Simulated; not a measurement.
All numbers below come from an electronic-structure code, DFT PBE, scalar-relativistic, plane waves, PAW. All cells share a 420 eV cutoff and Γ-centred k meshes spaced about 0.3 Å⁻¹ or finer (0.25 for metals, 2π included). No spin polarisation in the final relaxations.

Temperature and zero-point effects are left out. All come from trial cells, and lower structures may exist.

Question: Order these relaxed structures of Al₂In₃ by energy, lowest first, with the energy over the lowest of them.
A. Space group P4/mmm (No. 123), tetragonal, a = 3.711 Å, c = 17.218 Å. Around Al on its first site lie 8 In at 3.02–3.14 Å, 1 Al at 3.02 Å, 4 Al at 3.71 Å and 1 In at 3.88 Å; Al on its second site has 1 Al at 3.02 Å, 8 In at 3.04–3.13 Å, 1 Al at 3.41 Å and 4 Al at 3.71 Å; In on a site of symmetry 4mm is surrounded by 4 Al at 3.14 Å, 5 In at 3.22–3.39 Å and 4 In at 3.71 Å; In on a second site of symmetry 4mm has 8 Al at 3.02–3.04 Å, 2 In at 3.22–3.23 Å and 4 In at 3.71 Å; 2 more sites not described.
B. Space group P4/mbm (No. 127), tetragonal, a = 7.720 Å, c = 3.992 Å. Al is surrounded by 1 Al at 2.70 Å and 8 In at 2.94–3.10 Å; In on a site of symmetry 4/m has 4 Al at 3.06 Å, 8 In at 3.47 Å and 2 In at 3.99 Å; In on a site of symmetry m2m has 6 Al at 2.94–3.10 Å and 4 In at 3.47 Å.
C. Space group R-3m (No. 166), trigonal, a = 3.234 Å, c = 38.684 Å. Al has 6 In at 3.09–3.13 Å and 6 Al at 3.23 Å; In on a site of symmetry 3m has 3 Al at 3.13 Å, 6 In at 3.23 Å and 3 In at 3.47 Å; In on a site of symmetry -3m is surrounded by 6 Al at 3.09 Å and 6 In at 3.23 Å.
D. Space group P4mm (No. 99), tetragonal, a = 3.932 Å, c = 8.909 Å. Al is surrounded by 4 Al at 2.78 Å and 4 In at 2.94–2.98 Å; around In on its first site lie 5 In at 2.99–3.15 Å; around In on its second site lie 4 Al at 2.94 Å and 1 In at 2.99 Å; In on its third site is surrounded by 4 Al at 2.98 Å, 4 In at 3.15 Å and 4 In at 3.93 Å.

Answer: B (0 meV/atom), C (15 meV/atom), A (28 meV/atom), D (44 meV/atom). Forms: B P4/mbm; C Al and In ordered on fcc sites, R-3m; A P4/mmm; D P4mm. Counting all near atoms (those within 1.25 times the shortest distance at each site; a plus sign parts nearer from farther groups; a slash parts the counts of unlike sites): B has Al 9, In 6+4/4+8; C has Al 12, In 12; A has Al 9+4/14, In 13/10+4/14; D has Al 8, In 5/8. Even the lowest lies +0.14 eV/atom against the elements.

The k mesh leaves some 4 meV/atom of noise in the energy of each metallic cell. The P4/mbm cell has imaginary phonons, to 33i cm⁻¹ on its k mesh, which in a cell without a gap can be an artefact. Without a clear test, and held by symmetry: R-3m, P4/mmm and P4mm. Some types were kept out of the candidates beforehand, so the set may lack a known form.

Timing: 8 of the runs behind this (PBE cell relaxation; inputs of 5 to 10 atoms) took 22 s to 8.5 min of wall time each (median 53 s), on one thread of Arm Neoverse V2. Launch command: `dft run input.yaml --threads 1 --pin off --max-ram 2560MiB --backend cpu --events-out ev --progress --plain --runs-dir out`. The hosts were shared with other jobs. The program was a development build.
